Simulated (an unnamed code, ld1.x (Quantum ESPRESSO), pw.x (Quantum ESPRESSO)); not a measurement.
**Ru: does the TM potential hold in the solid?**

Ru, norm-conserving Troullier–Martins (Kleinman–Bylander form), made with ld1.x (Quantum ESPRESSO) 7.5 (PBEsol, scalar-relativistic). Core [Kr], reference 4d7 5s1 5p0. Waves: 5s (bound): rc 2.55 bohr; 4d (bound): rc 1.70 bohr; 5p (bound, empty): rc 4.05 bohr. Local part: the p channel. Core correction: Bessel-smoothed model core inside 1.70 bohr.

Atomic tests: cutoffs needed: 50 Ry and 60 Ry (the cutoffs (Ry, on a coarse ladder) from which the occupation-weighted sum of valence levels, in a spherical-Bessel basis at the reference potential, stays within 10 and 1 mRy of its value at 400 Ry); ghost test: no extra level below or beside the all-electron valence levels (s, d, p, f tested) (spherical-Bessel basis up to 400 Ry, 20 bohr box); configuration tests: 2 of 7 tests not solved or not reliable.

Crystal test: fcc Ru in pw.x 7.5, no spin, 15³ k-points, Fermi–Dirac smearing 0.01 Ry, cutoffs 75/300 Ry. The reference is all-electron LAPW (unnamed code) with the same functional, mesh and smearing; V0 and B0 come from Birch–Murnaghan fits to the pressures at five volumes. Errors are pseudo minus all-electron; Δ is the rms difference of the E(V) curves that follow from these fits, minima aligned, over ±6 % about the mean V0. Mesh and smearing are coarse, so the numbers serve the comparison and aren't converged zero-temperature values; the lattice is a test structure that the element need not adopt.

All-electron: a0 = 3.770 Å (V0 = 13.40 Å³/atom), B0 = 338.1 GPa.

Q: How far does the potential miss the all-electron equation of state?

A: mean pressure error (GPa): +30.27. The pressure does not cross zero within the volumes sampled, so no fit is given. The largest radius (4.05 bohr) exceeds half the bond length (2.52 bohr), so the spheres overlap, which is one possible source of error among others. This is a poor potential for the solid. Atomic configuration tests: 2 of 7 tests not solved or not reliable. The logarithmic derivative shows an extra or strongly shifted pseudo pole above the reference energy (s near 0.77 Ry).

| V (Å³/atom) | P all-electron (GPa) | P pseudo (GPa) |
| --- | --- | --- |
| 12.682 | 21.13 | 58.89 |
| 13.016 | 10.45 | 43.89 |
| 13.350 | 1.19 | 30.96 |
| 13.684 | -6.81 | 19.75 |
| 14.018 | -13.74 | 10.07 |

Q: At the middle volume, how do free energy and pressure move when the wave cutoff is lowered (ecutrho kept at four times it)?

A:

```tsv
cutoff (Ry)	shift of F (meV/atom)	shift of P (GPa)
34	+2925.5	-142.89
45	+308.1	-25.03
60	+3.3	-0.43
```

Input at the middle volume:

```
&control
  calculation='scf', prefix='x', pseudo_dir='./', outdir='./tmp', tstress=.true., disk_io='low'
/
&system
  ibrav=0, nat=1, ntyp=1, ecutwfc=75, ecutrho=300, nbnd=11,
  occupations='smearing', smearing='fd', degauss=0.01
/
&electrons
  conv_thr=1e-09, mixing_beta=0.4, electron_maxstep=70
/
ATOMIC_SPECIES
Ru 1.0 Ru.UPF
CELL_PARAMETERS angstrom
  0.00000000 1.88285593 1.88285593
  1.88285593 0.00000000 1.88285593
  1.88285593 1.88285593 0.00000000
ATOMIC_POSITIONS crystal
Ru 0.0000 0.0000 0.0000
K_POINTS automatic
15 15 15 0 0 0
```

```bash
pw.x < Ru.scf.in > Ru.scf.out
```

Lines of the output:

```
Message from routine setup:
     using ibrav=0 with symmetry is DISCOURAGED, use correct ibrav instead
     lattice parameter (alat)  =       5.0319  a.u.
     unit-cell volume          =      90.0903 (a.u.)^3
     number of electrons       =         8.00
     number of Kohn-Sham states=           11
     kinetic-energy cutoff     =      75.0000  Ry
     charge density cutoff     =     300.0000  Ry
     scf convergence threshold =      1.0E-09
     Exchange-correlation= PBESOL
     number of k points=   120  Fermi-Dirac smearing, width (Ry)=  0.0100
     iteration #  1     ecut=    75.00 Ry     beta= 0.40
     total energy              =     -46.89947181 Ry
     estimated scf accuracy    <       0.07811208 Ry
     iteration #  2     ecut=    75.00 Ry     beta= 0.40
     total energy              =     -46.90511396 Ry
     estimated scf accuracy    <       0.00499046 Ry
     iteration #  3     ecut=    75.00 Ry     beta= 0.40
     total energy              =     -46.90609367 Ry
     estimated scf accuracy    <       0.00003283 Ry
     iteration #  4     ecut=    75.00 Ry     beta= 0.40
     total energy              =     -46.90609514 Ry
     estimated scf accuracy    <       0.00000485 Ry
     iteration #  5     ecut=    75.00 Ry     beta= 0.40
     total energy              =     -46.90609592 Ry
     estimated scf accuracy    <          7.0E-09 Ry
     iteration #  6     ecut=    75.00 Ry     beta= 0.40
     total energy              =     -46.90609592 Ry
     estimated scf accuracy    <          1.1E-09 Ry
     iteration #  7     ecut=    75.00 Ry     beta= 0.40
     the Fermi energy is    17.2177 ev
!    total energy              =     -46.90609592 Ry
     estimated scf accuracy    <          1.6E-10 Ry
     smearing contrib. (-TS)   =      -0.00422993 Ry
     The total energy is F=E-TS. E is the sum of the following terms:
     one-electron contribution =      15.19381781 Ry
     hartree contribution      =       2.06790552 Ry
     xc contribution           =     -22.92913078 Ry
     ewald contribution        =     -41.23445855 Ry
     convergence has been achieved in   7 iterations
          total   stress  (Ry/bohr**3)                   (kbar)     P=      309.57
```

The run at the middle volume (120 k-points, 7 iterations) took about 15 s on one core of a shared host (Neoverse-V1, 32 threads, 247 GiB, load 18).
